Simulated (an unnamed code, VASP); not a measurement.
# Cross-check of InF between VASP and the unnamed code

Aim: how closely do two programs agree when they are given the same cell, functional and k mesh? The cell is generated by rule, not measured, and may not be a known phase. The cell is taken from a series of runs on this material, whose earlier steps may have relaxed, scaled, displaced or heated it; both programs get it as it stands.

Main program and level: unnamed code; plane waves, with VASP 6.6.1 beside it; PBEsol.

The structure was built from a prototype and need not be the compound's stable phase.

## 1. The structure

The structure is orthorhombic, space group Pnma (No. 62). Conventional cell: a = 5.557 Å, b = 4.459 Å, c = 7.722 Å, α = 90.00°, β = 90.00°, γ = 90.00°. Nearest to In lie 1 F at 2.17 Å. Nearest to F lie 1 In at 2.17 Å. Farther neighbours and most contacts between anions are not listed.

Coordinates:

```cif
data_structure
_symmetry_space_group_name_H-M 'P 1'
_symmetry_Int_Tables_number 1
_cell_length_a 4.4586
_cell_length_b 5.5567
_cell_length_c 7.7225
_cell_angle_alpha 90.000
_cell_angle_beta 90.000
_cell_angle_gamma 90.000
_cell_volume 191.32
loop_
_atom_site_label
_atom_site_type_symbol
_atom_site_fract_x
_atom_site_fract_y
_atom_site_fract_z
_atom_site_occupancy
In1 In 0.50000 0.74872 0.16667 1
In2 In 0.00000 0.75128 0.66667 1
In3 In 0.00000 0.25128 0.33333 1
In4 In 0.50000 0.24872 0.83333 1
F5 F 0.00000 0.64202 0.33333 1
F6 F 0.50000 0.85798 0.83333 1
F7 F 0.50000 0.35798 0.16667 1
F8 F 0.00000 0.14202 0.66667 1
```

## 2. VASP: single point, PBEsol

A single point takes one fixed geometry, so differences don't come from the geometry; what else differs is listed under the comparison.

Lines of VASP's logs that name or quote its potential files are left out.

Contents of INCAR:

```
SYSTEM = InF
PREC = Accurate
ENCUT = 600
EDIFF = 1E-06
NELM = 120
ISMEAR = 0
SIGMA = 0.02
LREAL = .FALSE.
ALGO = Normal
GGA = PS
NBANDS = 49
LORBIT = 11
LWAVE = .FALSE.
LCHARG = .FALSE.
ISIF = 2
LASPH = .TRUE.
GGA_COMPAT = .FALSE.
EFERMI = MIDGAP
KPAR = 2
```

Contents of POSCAR:

```
InF
1.0
   -4.4585767631     -0.0000030711      0.0000000000
    0.0000000000      0.0000000000     -5.5566930877
    0.0000053194     -7.7224814832      0.0000000000
In F
4 4
Direct
    0.5000000000      0.7487166574      0.1666666667
    0.0000000000      0.7512833426      0.6666666667
    0.0000000000      0.2512833426      0.3333333333
    0.5000000000      0.2487166574      0.8333333333
    0.0000000000      0.6420221091      0.3333333333
    0.5000000000      0.8579778909      0.8333333333
    0.5000000000      0.3579778909      0.1666666667
    0.0000000000      0.1420221091      0.6666666667
```

Contents of KPOINTS:

```
Automatic mesh
0
Gamma
6 4 4
0 0 0
```

The projector-augmented-wave data sets are In_d and F (PBE family, release 64).

Command:

```console
mpirun -np 2 vasp_std
```

Numbers of over 12 decimals in the logs are rounded to 6 here.

What it wrote:

```text
[banner, memory and clock lines left out]
running    2 mpi-ranks, on    1 nodes
 distrk:  each k-point on    1 cores,    2 groups
 distr:  one band on    1 cores,    1 groups

 POSCAR found type information on POSCAR InF
 POSCAR found :  2 types and       8 ions
|                                                                             |
|               ----> ADVICE to this user running VASP <----                  |
|                                                                             |
|     You enforced a specific xc type in the INCAR file but a different       |
|     [... a line on the potential file left out ...]
|     I HOPE YOU KNOW WHAT YOU ARE DOING!                                     |
|                                                                             |

 LDA part: xc-table for (Slater+PW92), standard interpolation
 POSCAR, INCAR and KPOINTS ok, starting setup
 FFT: planning ... GRIDC
 FFT: planning ... GRID_SOFT
 FFT: planning ... GRID
 WAVECAR not read
 entering main loop
       N       E                     dE             d eps       ncg     rms          rms(c)
DAV:   1     0.109396057632E+04    0.10940E+04   -0.40488E+04  3552   0.220E+03
DAV:   2     0.191383414538E+03   -0.90258E+03   -0.85882E+03  3648   0.585E+02
DAV:   3    -0.184381281996E+02   -0.20982E+03   -0.20073E+03  4440   0.261E+02
DAV:   4    -0.346466453015E+02   -0.16209E+02   -0.16037E+02  4279   0.758E+01
DAV:   5    -0.351723880640E+02   -0.52574E+00   -0.52515E+00  3985   0.136E+01    0.112E+01
DAV:   6    -0.316027100168E+02    0.35697E+01   -0.13607E+01  5078   0.255E+01    0.822E+00
DAV:   7    -0.315826107178E+02    0.20099E-01   -0.15794E+00  3681   0.562E+00    0.282E+00
DAV:   8    -0.315234176492E+02    0.59193E-01   -0.14168E-01  4983   0.218E+00    0.163E+00
DAV:   9    -0.314946845036E+02    0.28733E-01   -0.46162E-02  5068   0.176E+00    0.361E-01
DAV:  10    -0.314959251562E+02   -0.12407E-02   -0.13414E-02  4914   0.889E-01    0.143E-01
DAV:  11    -0.314970366952E+02   -0.11115E-02   -0.16323E-03  4151   0.198E-01    0.862E-02
DAV:  12    -0.314971739007E+02   -0.13721E-03   -0.48185E-04  5081   0.119E-01    0.263E-02
DAV:  13    -0.314972111448E+02   -0.37244E-04   -0.56341E-05  4212   0.479E-02    0.193E-02
DAV:  14    -0.314972143764E+02   -0.32316E-05   -0.68516E-06  3328   0.125E-02    0.818E-03
DAV:  15    -0.314972142607E+02    0.11570E-06   -0.17285E-06  2595   0.906E-03
   1 F= -.31497214E+02 E0= -.31497214E+02  d E =0.000000E+00
```

OUTCAR, selected parts (step 2):

```text
ion  position               nearest neighbor table
   1  0.500  0.749  0.167-   7 2.17   5 2.64   5 2.64   6 2.64   3 3.78   3 3.78   4 3.79   4 3.79
                             3 3.80   3 3.80
   2  0.000  0.751  0.667-   8 2.17   6 2.64   6 2.64   5 2.64   4 3.78   4 3.78   3 3.79   3 3.79
                             4 3.80   4 3.80
   3  0.000  0.251  0.333-   5 2.17   7 2.64   7 2.64   8 2.64   1 3.78   1 3.78   2 3.79   2 3.79
                             1 3.80   1 3.80
   4  0.500  0.249  0.833-   6 2.17   8 2.64   8 2.64   7 2.64   2 3.78   2 3.78   1 3.79   1 3.79
                             2 3.80   2 3.80
   5  0.000  0.642  0.333-   3 2.17   1 2.64   1 2.64   2 2.64
   6  0.500  0.858  0.833-   4 2.17   2 2.64   2 2.64   1 2.64
   7  0.500  0.358  0.167-   1 2.17   3 2.64   3 2.64   4 2.64
   8  0.000  0.142  0.667-   2 2.17   4 2.64   4 2.64   3 2.64

  LATTYP: Found a simple orthorhombic cell.
 ALAT       =     4.4585767631
 B/A-ratio  =     1.2462930175
 C/A-ratio  =     1.7320508076

 Subroutine GETGRP returns: Found  8 space group operations
 (whereof  2 operations were pure point group operations)

The static configuration has the point symmetry C_1h.
 The point group associated with its full space group is D_2h.

 Found     36 irreducible k-points:

   k-points           NKPTS =     36   k-points in BZ     NKDIM =     36   number of bands    NBANDS=     49

   dimension x,y,z NGX =    36 NGY =   48 NGZ =   64
   dimension x,y,z NGXF=    72 NGYF=   96 NGZF=  128

   ENCUT  =  600.0 eV  44.10 Ry    6.64 a.u.   8.90 11.10 15.42*2*pi/ulx,y,z

   NELECT =      80.0000    total number of electrons

 k-points in reciprocal lattice and weights: Automatic mesh
   0.00000000  0.00000000  0.00000000       0.010
   0.16666667  0.00000000  0.00000000       0.021
   0.33333333  0.00000000  0.00000000       0.021
   0.50000000  0.00000000  0.00000000       0.010
   0.00000000  0.25000000  0.00000000       0.021
   0.16666667  0.25000000  0.00000000       0.042
   0.33333333  0.25000000  0.00000000       0.042
   0.50000000  0.25000000  0.00000000       0.021
   0.00000000  0.50000000  0.00000000       0.010
[...]
0.33333333  0.50000000  0.50000000       0.021
   0.50000000  0.50000000  0.50000000       0.010

 average (electrostatic) potential at core
       1 -97.3412       2 -97.3412       3 -97.3412       4 -97.3412       5 -76.5569
       6 -76.5569       7 -76.5569       8 -76.5569

 E-fermi :   3.3954

 k-point     1 :       0.0000    0.0000    0.0000
  band No.  band energies     occupation
    ...
     36      -1.5009      2.00000
     37      -1.4387      2.00000
     38       0.7811      2.00000
     39       2.2977      2.00000
     40       2.3060      2.00000
     41       4.7381      0.00000
     42       6.0324      0.00000
     43       6.5937      0.00000
     44       7.0487      0.00000
     45       7.3606      0.00000
    ...

 k-point     2 :       0.1667    0.0000    0.0000
  band No.  band energies     occupation
    ...
     36      -1.5376      2.00000
     37      -0.8137      2.00000
     38       0.9608      2.00000
     39       2.1973      2.00000
     40       2.3194      2.00000
     41       4.6904      0.00000
     42       6.2138      0.00000
     43       6.8072      0.00000
     44       6.8681      0.00000
     45       6.9652      0.00000
    ...

 k-point     3 :       0.3333    0.0000    0.0000
  band No.  band energies     occupation
    ...
     36      -1.5268      2.00000
     37       0.0209      2.00000
     38       1.4010      2.00000
     39       1.7489      2.00000
     40       2.2625      2.00000
     41       4.6007      0.00000
     42       5.7197      0.00000
     43       6.3301      0.00000
     44       6.6920      0.00000
     45       7.0860      0.00000
    ...

  Total       -1.1554118      0.3449775      6.3874245     -0.0000010      0.0000000      0.0000000
  in kB       -9.6755988      2.8888957     53.4892897     -0.0000087      0.0000000      0.0000000
  external PRESSURE =      15.5675289 kB  Pullay stress =       0.0000000 kB

  energy-cutoff  :      600.00
  volume of cell :      191.32
      direct lattice vectors                 reciprocal lattice vectors
    -4.458576763 -0.000003071  0.000000000    -0.224286819 -0.000000154  0.000000000
     0.000000000  0.000000000 -5.556693088     0.000000000  0.000000000 -0.179963152
     0.000005319 -7.722481483  0.000000000     0.000000089 -0.129492055  0.000000000

 POSITION                                       TOTAL-FORCE (eV/Angst)
 -----------------------------------------------------------------------------------
     -2.22929     -1.28708     -4.16039         0.000000     -0.183793     -0.720169
      0.00000     -5.14832     -4.17465         0.000000     -0.183793      0.720169
      0.00000     -2.57416     -1.39630        -0.000000      0.183793      0.720169
     -2.22928     -6.43540     -1.38204        -0.000000      0.183793     -0.720169
      0.00000     -2.57416     -3.56752        -0.000000      0.099227     -0.358257
     -2.22928     -6.43540     -4.76752        -0.000000      0.099227      0.358257
     -2.22929     -1.28708     -1.98917         0.000000     -0.099227      0.358257
      0.00000     -5.14832     -0.78917         0.000000     -0.099227     -0.358257
 -----------------------------------------------------------------------------------
    total drift:                               -0.000000      0.000000     -0.000000

  FREE ENERGIE OF THE ION-ELECTRON SYSTEM (eV)
  ---------------------------------------------------
  free  energy   TOTEN  =       -31.4972142607 eV

  energy  without entropy=      -31.4972142607  energy(sigma->0) =      -31.49721426

 total charge
# of ion       s       p       d       tot
------------------------------------------
    1        1.128   0.229   9.877  11.234
    2        1.128   0.229   9.877  11.234
    3        1.128   0.229   9.877  11.234
    4        1.128   0.229   9.877  11.234
    5        1.743   4.299   0.000   6.042
    6        1.743   4.299   0.000   6.042
    7        1.743   4.299   0.000   6.042
    8        1.743   4.299   0.000   6.042
--------------------------------------------------
tot         11.486  18.112  39.507  69.105

[... 3 further parts left out ...]
```

The run ends at a pressure of 1.56 GPa, with forces up to 0.74 eV/Å.

## 3. The unnamed code: single point, PBEsol

The unnamed code runs on its default PAW (the set named soft_2) files.

The same cell, functional, mesh and smearing now go to the unnamed code, which takes its cutoff from its data sets.

Contents of input.yaml:

```yaml
crystal:
  lattice:
    - [-4.4585767631, -3.0711e-06, 0.0]
    - [0.0, 0.0, -5.5566930877]
    - [5.3194e-06, -7.7224814832, 0.0]
  atoms:
    - { symbol: In, position: [0.5, 0.7487166574, 0.1666666667] }
    - { symbol: In, position: [0.0, 0.7512833426, 0.6666666667] }
    - { symbol: In, position: [0.0, 0.2512833426, 0.3333333333] }
    - { symbol: In, position: [0.5, 0.2487166574, 0.8333333333] }
    - { symbol: F, position: [0.0, 0.6420221091, 0.3333333333] }
    - { symbol: F, position: [0.5, 0.8579778909, 0.8333333333] }
    - { symbol: F, position: [0.5, 0.3579778909, 0.1666666667] }
    - { symbol: F, position: [0.0, 0.1420221091, 0.6666666667] }
kpoints:
  mp_grid: { grid: [6, 4, 4] }
hamiltonian:
  xc: pbesol
scf:
  occupations: { method: gaussian, width: 0.02 }
output:
  forces: true
  stress: true
  eigenvalues: true
```

Command:

```console
dft run input.yaml --threads 4 --pin off --max-ram 7168MiB --backend cpu --events-out ev --progress --plain --runs-dir out
```

What it wrote:

```text
Engine: dft, x86_64-unknown-linux-gnu
Pseudopotentials: kind: paw
Pseudopotential: In, paw, valence charge 13, recommended cutoff 420 eV (normal), In.paw
Pseudopotential: F, paw, valence charge 7, recommended cutoff 420 eV (normal), F.paw
Functional definition: PBEsol
  exchange = pbesol_x
  correlation = pbesol_c
Crystal: 8 atoms, lattice volume = 191.324 Å³
Basis set: ecut = 420 eV, 3745 PW (Γ), exchange–correlation on 60×80×108 points (8 copies of the dense FFT grid, shifted against one another)
Bands: 48, of which v1, the nominal top of the filled ones, is band 40 counted from 1 (39 counted from 0)
Symmetry: 8 space group operations
Space group: Pnma (ITA 62), of the structure as read, at distance tolerance 5.8e-5 Å
k-points: 36 of 96
Non-local potential: In, projectors of the file, l = 0: 2, l = 1: 2, l = 2: 2, l = 3: 2
Non-local potential: F, projectors of the file, l = 0: 2, l = 1: 2, l = 2: 1
PAW form: soft (Blöchl's): semilocal exchange-correlation on the pseudo side does not see the compensation charge
PAW frozen core: In, regenerated for the run's functional, and the local potential with it (the file was generated under x = pbe(κ = 0.804, μ = 0.219515), c = pbe(β = 0.066725))
PAW frozen core: F, regenerated for the run's functional, and the local potential with it (the file was generated under x = pbe(κ = 0.804, μ = 0.219515), c = pbe(β = 0.066725))
PAW one-centre angular grid: In, 590 points (default); XC on 64 Gauss nodes
PAW one-centre angular grid: F, 110 points (default); XC on 64 Gauss nodes
Initial density: superposition of atomic densities (neutral atoms: chi_scale 0, normalization atom), corrected by the library's trained network
Initial wavefunctions: pseudopotential atomic-orbital guess
Functional: x = pbesol(κ = 0.804, μ = 0.123457), c = pbesol(β = 0.046)
SCF iter   1: F=—  HF=-25303.960844 eV  |F-HF|=—  |Δ(HF+E_count)|=         —  Δρ=1.20e-2  dr2=1.92e-1  ethr=1.77e-3  ⟨swp⟩=6.5  Hψ=6131  notcnv=0  defer=2
preconditioner: auto → Resta (q_TF=auto, 2.359 Å⁻¹)  ε∞=3.8  [insulator: Δε(μ)=1.853 eV  Ē_g=14.316 eV  σ=0.020 eV  W_gap=1.00  n_scr=38 (ndim 8)  ℏωp=24.0 eV  f_vac=0.140  D(μ)=0.00/eV (n_scr^D=0)  ε∞_Penn≈3.8]
SCF iter   2: F=—  HF=-25303.918512 eV  |F-HF|=—  |Δ(HF+E_count)|=   4.23e-2  Δρ=4.19e-3  dr2=2.21e-2  ethr=2.40e-4  ⟨swp⟩=2.0  Hψ=3632  notcnv=0  defer=112
SCF iter   3: F=—  HF=-25303.914341 eV  |F-HF|=—  |Δ(HF+E_count)|=   4.17e-3  Δρ=1.12e-3  dr2=3.11e-3  ethr=2.76e-5  ⟨swp⟩=2.0  Hψ=2615  notcnv=0  defer=112
SCF iter   4: F=—  HF=-25303.914711 eV  |F-HF|=—  |Δ(HF+E_count)|=   3.70e-4  Δρ=2.48e-4  dr2=1.98e-4  ethr=3.89e-6  ⟨swp⟩=2.0  Hψ=2374  notcnv=0  defer=112
SCF iter   5: F=—  HF=-25303.914905 eV  |F-HF|=—  |Δ(HF+E_count)|=   1.94e-4  Δρ=6.65e-5  dr2=1.43e-5  ethr=2.47e-7  ⟨swp⟩=2.0  Hψ=2192  notcnv=0  defer=112
SCF iter   6: F=—  HF=-25303.915005 eV  |F-HF|=—  |Δ(HF+E_count)|=   1.00e-4  Δρ=1.65e-5  dr2=1.04e-6  ethr=1.79e-8  ⟨swp⟩=2.3  Hψ=2744  notcnv=0  defer=112
SCF iter   7: F=-25303.915007 eV  HF=-25303.915007 eV  |F-HF|=4.57e-8  |Δ(HF+E_count)|=   1.33e-6  Δρ=4.25e-6  dr2=6.40e-8  ethr=1.25e-10  ⟨swp⟩=10.1  Hψ=7940  notcnv=0
SCF 1 converged in 7 iterations: F = -25303.915007 eV  dr2 = 6.40e-8
  greatest PAW one-centre occupation: 0.985 electrons in one spin orbital (limit 2), on the In atom at site 2 (counted from 0), in its partial waves of l = 2
SCF converged after 7 iterations
Free energy (F): -25303.915007 eV
Harris-Foulkes:  -25303.915007 eV  (|F-HF|=4.57e-8)
Internal energy: -25303.915007 eV  (E = F + TS)
E sigma→0 (E₀):  -25303.915007 eV
Fermi energy:    5.425768 eV
--- Per-component energies (eV) ---
  E_band       = -474.065063
  E_kinetic    = 1782.163493
  E_local      = -8243.841697  (includes V_loc(G=0)·N_el)
  E_nonlocal   = 1765.832274
  E_hartree    = 3234.256220
  E_xc         = -1169.787880
  E_vxc        = -804.801691  (∫ρ·V_xc dr)
  E_paw        = -17090.672036  (= ΣΔE_a)
  E_vpaw       = -1441.933962  (= ΣTr[D̂ρ^β])
  E_aug_tail   = 0.008159  (compensation charges beyond the density's cutoff)
  E_ewald      = -5582.986919
  E_core_change = 1.113381  (= ΣΔE_core)
  E_smearing   = -0.000000  (= −TS)
  E_closure    = -0.000000  (closes the sum)
  Σ components = -25303.915007   (vs F -25303.915007, Δ=0.00e0)
--- Forces (eV/Å), atoms counted from 1 ---
  atom   1  In     0.00000013    -0.18402485    -0.66582946
  atom   2  In     0.00000013    -0.18402485     0.66582946
  atom   3  In    -0.00000013     0.18402485     0.66582946
  atom   4  In    -0.00000013     0.18402485    -0.66582946
  atom   5  F     -0.00000007     0.09961633    -0.30937918
  atom   6  F     -0.00000007     0.09961633     0.30937918
  atom   7  F      0.00000007    -0.09961633     0.30937918
  atom   8  F      0.00000007    -0.09961633    -0.30937918
  max |Σ_I F_I| component: 1.39e-17 eV/Å
--- Stress (GPa, compression-positive) ---
       -0.839835      -0.000001       0.000000
       -0.000001       0.424506       0.000000
        0.000000       0.000000       5.152932
  P = ⅓ Tr σ = 1.5792 GPa (15.792 kbar)
--- Band table (eV; the first three rows and the last of 36) ---
  k-point 0: bands = [... 36 lower, 0.5881, 2.8063, 4.3232, 4.3346, 6.7678, 8.0729, 8.6282, 9.0772, ... 4 higher]
  k-point 1: bands = [... 36 lower, 1.0495, 2.4617, 4.3758, 4.4333, 6.9685, 8.2563, 8.5290, 8.7800, ... 4 higher]
  k-point 2: bands = [... 36 lower, 1.7685, 1.7685, 4.4642, 4.4642, 7.5855, 7.5855, 8.7535, 8.7535, ... 4 higher]
  k-point 35: bands = [... 36 lower, 3.9741, 3.9741, 3.9741, 3.9741, 6.3874, 6.3874, 6.3874, 6.3874, ... 4 higher]
```

Run time: 2.4 s. Hardware: 4 threads of Intel Xeon 6975P-C (Granite Rapids), shared host.

The run ends at a pressure of 1.58 GPa, with forces up to 0.69 eV/Å.

## 4. Comparison

Known differences besides the potentials themselves: the cutoff is 420 eV in the unnamed code and 600 eV in VASP; the unnamed code makes its cores anew for this functional, VASP keeps those of its PBE data sets. Total energies have different zeros and are not compared.

The two programs side by side:

```csv
quantity,unnamed code,VASP,difference
pressure (GPa),1.58,1.56,+0.02
gap on the k mesh (eV),1.923,1.915,+0.008
```

Forces (eV/Å; atoms numbered as in POSCAR):

```csv
atom,"unnamed code x, y, z","VASP x, y, z"
In1,"0.000, -0.184, -0.666","0.000, -0.184, -0.720"
In2,"0.000, -0.184, 0.666","0.000, -0.184, 0.720"
In3,"0.000, 0.184, 0.666","0.000, 0.184, 0.720"
In4,"0.000, 0.184, -0.666","0.000, 0.184, -0.720"
F5,"0.000, 0.100, -0.309","0.000, 0.099, -0.358"
F6,"0.000, 0.100, 0.309","0.000, 0.099, 0.358"
F7,"0.000, -0.100, 0.309","0.000, -0.099, 0.358"
F8,"0.000, -0.100, -0.309","0.000, -0.099, -0.358"
```

The forces differ by 30 meV/Å r.m.s., which is 8.8 % of the r.m.s. force of 0.339 eV/Å (both taken over all components). A gap on the mesh is an upper bound, since the band edges may lie between its points.

## 5. What came out

```yaml
r_m_s_force_difference_single_point_pbesol: 8.8 % of the r.m.s. force
```

The r.m.s. force difference is 8.8 % of the r.m.s. force (single point, PBEsol), beyond the 3 % picked in this series as the mark of a large difference. What causes the difference of the single point, PBEsol pair stays open here. Such differences can come from data sets, numerical settings and the points named under the comparisons, not from the functional's error against experiment.

[Lines on the potential files, build, host, timing and source positions are cut from VASP's logs without a mark.]

[Logs are printed without paths, hosts, clocks, repeated set-up lines and the standing remarks that a program may print on its own settings, such as how far it seeks lower states.]

[Hosts, paths, dates, database ids (printed as entryN), source tags and the programs' standing remarks are cut or masked in the printed files.]

[VASP runs that did not converge can be left out without a line of their own.]
